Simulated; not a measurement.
## ZrGa2: settings compared

input.yaml:

```yaml
crystal:
  lattice:
    - [0.0, 3.070679, 3.070679]
    - [3.070679, 0.0, 3.070679]
    - [3.070679, 3.070679, 0.0]
  atoms:
    - { symbol: Zr, position: [0.0, 0.0, 0.0] }
    - { symbol: Ga, position: [0.25, 0.25, 0.25] }
    - { symbol: Ga, position: [0.75, 0.75, 0.75] }
  symmetry: { tolerance: 0.0003 }
kpoints:
  mp_grid: { grid: [5, 5, 5], shift: [0, 0, 0] }
magnetization:
  spin_polarized: false
scf:
  occupations: { method: fermi_dirac }
hamiltonian:
  pseudopotentials: { kind: paw }
  xc: pbe
basis:
  ecutwfc: 420
output:
  forces: true
  stress: true
  eigenvalues: true
```

Run with:

```bash
dft run input.yaml --threads 1 --pin off --max-ram 2560MiB --backend cpu --events-out ev --progress --plain --runs-dir out
```

Origin of the cell: a known structure type with other elements, at an estimated volume, so it need not be a known compound.

The smearing width isn't typed, so it takes its default of 0.1 eV.

Output of this run (shortened):

```
Pseudopotentials: kind: paw
Pseudopotential: Zr, paw, valence charge 12, recommended cutoff 420 eV (normal), Zr.paw
Pseudopotential: Ga, paw, valence charge 13, recommended cutoff 420 eV (normal), Ga.paw
Functional definition: PBE
  exchange = pbe_x(kappa = kappa, mu = beta*pi^2/3)
  correlation = pbe_c(beta = beta)
Crystal: 3 atoms, lattice volume = 57.907 Å³
Basis set: ecut = 420 eV, 1139 PW (Γ), exchange–correlation on 60×60×60 points (8 copies of the dense FFT grid, shifted against one another)
Bands: 23, of which v1, the nominal top of the filled ones, is band 19 counted from 1 (18 counted from 0)
Symmetry: 48 space group operations
Space group: Fm-3m (ITA 225), of the structure as read, at distance tolerance 1.2e-3 Å
k-points: 10 of 125
[… 4 lines left out …]
Initial density: superposition of atomic densities (neutral atoms: chi_scale 0, normalization atom), corrected by the library's trained network
Functional: x = pbe(κ = 0.804, μ = 0.219515), c = pbe(β = 0.066725)
SCF iter   1: F=—  HF=-11749.588064 eV  Δρ=1.91e-3  dr2=8.06e-4
SCF iter   2: F=—  HF=-11749.589587 eV  Δρ=2.56e-4  dr2=3.15e-5
SCF iter   3: F=—  HF=-11749.589614 eV  Δρ=1.84e-4  dr2=1.18e-5
SCF iter   4: F=—  HF=-11749.589602 eV  Δρ=5.36e-5  dr2=1.34e-6
SCF iter   5: F=-11749.589602 eV  HF=-11749.589602 eV  Δρ=1.16e-5  dr2=6.26e-8
SCF iter   6: F=-11749.589602 eV  HF=-11749.589602 eV  Δρ=1.29e-6  dr2=1.22e-9
SCF 1 converged in 6 iterations: F = -11749.589602 eV  dr2 = 1.22e-9
SCF converged after 6 iterations
Free energy (F): -11749.589602 eV
Harris-Foulkes:  -11749.589602 eV  (|F-HF|=8.77e-10)
Internal energy: -11749.532645 eV  (E = F + TS)
E sigma→0 (E₀):  -11749.561123 eV
Entropy (-TS):   -0.056957 eV (-18.986 meV/atom)
Fermi energy:    11.923073 eV
--- Per-component energies (eV) ---
  E_band       = -142.220725
  E_kinetic    = 570.669068
  E_local      = -4378.424869  (includes V_loc(G=0)·N_el)
  E_nonlocal   = 923.746792
  E_hartree    = 1971.095820
  E_xc         = -303.875085
  E_vxc        = -312.007868  (∫ρ·V_xc dr)
  E_paw        = -6923.498215  (= ΣΔE_a)
  E_vpaw       = -888.395797  (= ΣTr[D̂ρ^β])
  E_aug_tail   = -0.000205  (compensation charges beyond the density's cutoff)
  E_ewald      = -3609.245951
  E_smearing   = -0.056957  (= −TS)
  Σ components = -11749.589602   (vs F -11749.589602, Δ=0.00e0)
--- Forces (eV/Å), atoms counted from 1 ---
  atom   1  Zr    -0.000000    -0.000000    -0.000000
  atom   2  Ga     0.000000    -0.000000    -0.000000
  atom   3  Ga     0.000000     0.000000    -0.000000
  max |Σ_I F_I| component: 1.85e-17 eV/Å
--- Stress (GPa, compression-positive) ---
       12.567858       0.000000      -0.000000
        0.000000      12.567858       0.000000
       -0.000000       0.000000      12.567858
  P = ⅓ Tr σ = 12.5679 GPa (125.679 kbar)
```

The same input was run again with these changes:

1. `scf.mixing.preconditioner` default → none; `scf.occupations.method` fermi_dirac → methfessel_paxton; `scf.occupations.width` default → 0.005
2. `scf.lower_state_search` default → standard; `kpoints.mp_grid.shift` [0, 0, 0] → [0.5, 0.5, 0.5]; `scf.algorithm` default → direct_min
3. `scf.initial_density.chi_scale` default → 0.0
4. `magnetization` { spin_polarized: false } → { spin_polarized: true } (starts: flip); `basis.ecutwfc` 420 → "58.8 Ry"; `scf.mixing.algorithm` default → msr1; `scf.mixing.beta` default → 0.2; `scf.mixing.ndim` default → 2; typed moments: none

| run | end | SCF iterations | P (GPa) | max force component (eV/Å) | moment (μB) | ΔE(σ→0) (meV/atom) |
| --- | --- | --- | --- | --- | --- | --- |
| base | converged | 6 | 12.57 | 0.000 | – | 0 |
| 1 | converged | 6 | 12.46 | 0.000 | – | 6.89 |
| 2 | converged | 5 | 12.70 | 0.020 | – | 9.64 |
| 3 | converged | 8 | 12.57 | 0.000 | – | 0.00 |
| 4 | converged | 18 | 12.57 | 0.000 | 0.00 | -1.09 |

Energies are compared only where functional, datasets, charge and starting cell are the same.

Caveats of the base run: no moments, though an odd count or open d shells may carry them; the k mesh is coarse if the cell is a metal.

Run 2: the k mesh keeps only part of the crystal's symmetry.
Run 4: spin is on but no moment was typed.

Time of the base run: 0.96 s of wall time on 1 CPU thread(s) of a shared host, from the program's own first density.
